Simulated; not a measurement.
ZrSe2 as a 1T monolayer, relaxed with r2SCAN: 6 runs, each a construction of maximally localised Wannier functions. The sheet's in-plane cell has a = 3.811 Å, b = 3.811 Å (γ = 120.0°), and its outermost atoms lie 3.12 Å apart along the normal. Around Zr lie 6 Se at 2.70 Å; around Se lie 3 Zr at 2.70 Å. Simulation only: non-magnetic, and no claim that this is the phase found in nature.

```
Zr Se
1.0
     3.81130    0.00000    0.00000
    -1.90565    3.30068    0.00000
     0.00000    0.00000   30.81404
Zr Se
1 2
Direct
  0.00000 0.00000 0.29207
  0.33333 0.66667 0.34270
  0.66667 0.33333 0.24145
```
Periodic in the plane only; c spans the vacuum.

Windows count from the top of the filled bands; a dash means that no such window was set (without an outer window there is no disentanglement).

```
functional  SCF mesh  trial orbitals  functions     mesh  window (eV)  frozen (eV)  Ω total (Å²)  Ω invariant (Å²)  largest spread (Å²)  least projectability  interpolation miss of the model's filled bands (eV, to the nearest computed level)
       PBE     6×6×1      Se s, Se p          8    6×6×1            –            –         16.34             14.00                 2.11                  0.70                                                                               0.076
       PBE     6×6×1      Se s, Se p          8  12×12×1            –            –         17.54             15.25                 2.29                  0.70                                                                               0.008
       PBE     6×6×1            Se p          6    6×6×1            –            –         16.55             15.89                 2.80                  0.70                                                                               0.073
    r2SCAN     6×6×1      Se s, Se p          8    6×6×1            –            –         15.67             13.42                 2.02                  0.71                                                                               0.060
   PBE+SOC     6×6×1      Se s, Se p         16    6×6×1            –            –         32.69             28.01                 2.11                  0.69                                                                                   –
   PBE+SOC     6×6×1            Se p         12    6×6×1            –            –         33.11             31.78                 2.81                  0.69                                                                                   –
```

For Se s, Se p with PBE the spread goes 16.34 Å² (6×6×1), 17.54 Å² (12×12×1): finite differences on a coarse mesh understate it.

Only the levels marked +SOC include spin-orbit coupling.

Timing: 6 timed runs behind this (inputs of 3 atoms) took 6.3 to 53 s of wall time each (median 12 s), on 4 threads of Arm Neoverse V1. Launch command: `dft run input.yaml --threads 4 --pin off --max-ram 5529MiB --backend cpu --events-out ev --progress --plain --runs-dir out`. The hosts were shared, so the times are rough. The program was a development build.
